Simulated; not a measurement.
# HfNCl: the cost of one run

Method: reference: DFT PBE, plane waves, PAW, scalar-relativistic, no spin polarisation.

### Step 1. The system as given

Symmetry: Pmmn, No. 59, orthorhombic system. The conventional cell has a = 3.503 Å, b = 4.049 Å, c = 8.503 Å, α = 90.00°, β = 90.00°, γ = 90.00°. Around Cl (site symmetry mm2) lie 2 Hf at 2.68 Å. N (site symmetry mm2) has 4 Hf at 2.09 to 2.12 Å as nearest neighbours. Around Hf (site symmetry mm2) lie 4 N at 2.09 to 2.12 Å and 2 Cl at 2.68 Å.

Coordinates:

```cif
data_structure
_symmetry_space_group_name_H-M 'P 1'
_symmetry_Int_Tables_number 1
_cell_length_a 4.0491
_cell_length_b 3.5026
_cell_length_c 8.5025
_cell_angle_alpha 90.000
_cell_angle_beta 90.000
_cell_angle_gamma 90.000
_cell_volume 120.59
loop_
_atom_site_label
_atom_site_type_symbol
_atom_site_fract_x
_atom_site_fract_y
_atom_site_fract_z
_atom_site_occupancy
Cl1 Cl 0.25000 0.25000 0.33930 1
Cl2 Cl 0.75000 0.75000 0.66070 1
N1 N 0.25000 0.25000 0.95900 1
N2 N 0.75000 0.75000 0.04100 1
Hf1 Hf 0.25000 0.75000 0.10000 1
Hf2 Hf 0.75000 0.25000 0.90000 1
```

### Step 2. Baseline

Input file input.yaml:

```yaml
crystal:
  lattice:
    - [4.049135, 0.0, 0.0]
    - [0.0, 3.502627, 0.0]
    - [0.0, 0.0, 8.502545]
  atoms:
    - { symbol: Cl, position: [0.25, 0.25, 0.3393] }
    - { symbol: Cl, position: [0.75, 0.75, 0.6607] }
    - { symbol: "N", position: [0.25, 0.25, 0.959] }
    - { symbol: "N", position: [0.75, 0.75, 0.041] }
    - { symbol: Hf, position: [0.25, 0.75, 0.1] }
    - { symbol: Hf, position: [0.75, 0.25, 0.9] }
  symmetry: { tolerance: 0.0003 }
kpoints:
  mp_grid: { grid: [5, 5, 2], shift: [0, 0, 0] }
magnetization:
  spin_polarized: false
scf:
  occupations: { method: fermi_dirac }
hamiltonian:
  pseudopotentials: { kind: paw }
  xc: pbe
total_charge: -1
basis:
  ecutwfc: 420
output:
  forces: true
  stress: true
  eigenvalues: true
relax:
  max_steps: 40
  cell: {}
```

On the command line:

```console
$ dft run input.yaml --threads 1 --pin off --max-ram 2560MiB --backend cpu --events-out ev --progress --plain --runs-dir out
```

Q: Estimate wall time and peak memory on 1 thread of Arm Neoverse V1, shared host.

About 86 s, with a peak of 0.42 GiB.
